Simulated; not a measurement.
A trial cell of CdO, before relaxation:

```cif
data_structure
_symmetry_space_group_name_H-M 'P 1'
_symmetry_Int_Tables_number 1
_cell_length_a 3.3345
_cell_length_b 3.3345
_cell_length_c 5.8929
_cell_angle_alpha 97.781
_cell_angle_beta 97.781
_cell_angle_gamma 72.316
_cell_volume 61.54
loop_
_atom_site_label
_atom_site_type_symbol
_atom_site_fract_x
_atom_site_fract_y
_atom_site_fract_z
_atom_site_occupancy
Cd1 Cd 0.00320 0.49680 0.00000 1
Cd2 Cd 0.49680 0.00320 0.50000 1
O1 O 0.57140 0.40560 0.25370 1
O2 O 0.40560 0.57140 0.75370 1
```

The calculation used an electronic-structure code, DFT PBE, scalar-relativistic, plane waves, PAW. Cutoff 420 eV, Gaussian smearing, Γ-centred meshes. Cell and atoms relax first on a coarse mesh and then on a finer one. In between, the cell is made exact in the group found at 0.06 Å. In metals the finer mesh still leaves noise of several meV/atom or more. The steps can't lower the symmetry of their start. No spin polarisation in the relaxation; trial moments died out in a coarse test.

A guess keeps its type if space group and coordination stay and the shape of the cell changes little (axis ratios within about 15 %, angles within 6°); the volume may change.

**Question.** Does this structure survive the relaxation?

**Answer.** It doesn't keep its type. The symmetry goes from Cc (No. 9) to Fm-3m (No. 225), and the primitive cell from 4 to 2 atoms. The end has the rock salt type. The volume per atom shrinks by 11.9 %, from 15.4 to 13.6 Å³. The shortest distance goes from 2.19 Å (Cd–O) to 2.38 Å (Cd–O). Counting neighbours within 15 % of an atom's shortest distance, the start has Cd 4, O 4 and the end Cd 6, O 6. In detail, at the end Cd is surrounded by 6 O at 2.38 Å; O is surrounded by 6 Cd at 2.38 Å.

```cif
data_structure
_symmetry_space_group_name_H-M 'Fm-3m'
_symmetry_Int_Tables_number 225
_cell_length_a 4.7681
_cell_length_b 4.7681
_cell_length_c 4.7681
_cell_angle_alpha 90.000
_cell_angle_beta 90.000
_cell_angle_gamma 90.000
_cell_volume 108.40
loop_
_atom_site_label
_atom_site_type_symbol
_atom_site_symmetry_multiplicity
_atom_site_Wyckoff_symbol
_atom_site_fract_x
_atom_site_fract_y
_atom_site_fract_z
_atom_site_occupancy
Cd1 Cd 4 a 0.00000 0.00000 0.00000 1
O1 O 4 b 0.50000 0.00000 0.00000 1
```

The last run used a 20×20×20 mesh for its 2-atom cell and Gaussian smearing of 0.10 eV. A structure relaxed within its symmetry needn't be a true minimum.

Wall time of the runs with 2 to 4 atoms in the input, where recorded: PBE single point (3 runs), 1.6 to 16 s each; PBE cell relaxation (2 runs), 9.6 to 51 s each. They ran on one thread of Intel Xeon Platinum 8488C (Sapphire Rapids). Launch command: `dft run input.yaml --threads 1 --pin off --max-ram 2560MiB --backend cpu --events-out ev --progress --plain --runs-dir out`. Each time covers all that its run computed. The hosts were shared, so the times are rough. The program was a development build.
